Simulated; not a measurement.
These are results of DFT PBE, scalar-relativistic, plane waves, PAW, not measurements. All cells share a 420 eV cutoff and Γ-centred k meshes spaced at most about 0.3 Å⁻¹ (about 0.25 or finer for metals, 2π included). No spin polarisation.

Temperature and zero-point effects are left out.

Compare these two cells of WF, each relaxed at this level.

1.

```
CELL_PARAMETERS angstrom
1.36589 0.78860 5.06960
-1.36589 0.78860 5.06960
0.00000 -1.57719 5.06960
ATOMIC_POSITIONS crystal
W 0.81412 0.81412 0.81412
F 0.93712 0.93712 0.93712
```

2.

```
CELL_PARAMETERS angstrom
2.80673 0.00000 0.00000
-1.40337 2.43070 0.00000
0.00000 0.00000 17.85079
ATOMIC_POSITIONS crystal
W 0.33333 0.66667 0.17666
W 0.66667 0.33333 0.67666
W 0.33333 0.66667 0.32334
W 0.66667 0.33333 0.82334
F 0.33333 0.66667 0.59132
F 0.66667 0.33333 0.09133
F 0.33333 0.66667 0.90868
F 0.66667 0.33333 0.40868
```

**Question.** Which form is favoured at zero pressure, and by what margin per atom?

**Answer.** Cell 2 is lower, by 180 meV/atom. Cell 1 has space group R3m (No. 160), 16.4 Å³/atom and no gap on its mesh; cell 2 has space group P6_3/mmc (No. 194), 15.2 Å³/atom and no gap. Counting F atoms around W (those within 1.25 times the shortest such distance or 1.15 times the sum of covalent radii), cell 1 has W 1 and cell 2 has W 3. In cell 1, around W lie 1 F at 1.87 Å and 6 W at 2.73 Å; F is surrounded by 1 W at 1.87 Å. In cell 2, W has 3 F at 2.22 Å, 1 W at 2.62 Å and 6 W at 2.81 Å; F has 3 W at 2.22 Å and 6 F at 2.81 Å. Both come from invented guesses. The lowest form computed isn't among them: it has space group Cmcm (No. 63), 13.2 Å³/atom and lies 44 meV/atom below the best shown.

Weakly bound directions are ill-defined at this level, which has no dispersion term (R3m, P6_3/mmc), and this can change margins and order among such cells. These runs have no spin–orbit coupling, which can matter for W. In R3m an odd number of electrons in the primitive cell allows no gap without spin; a larger cell or a magnetic state could open one. A magnetic state wasn't ruled out in cells without spin, among them R3m, P6_3/mmc. Cells relaxed within their symmetry can be saddle points. Some types were kept out of the candidates beforehand, so the set may lack a known form.
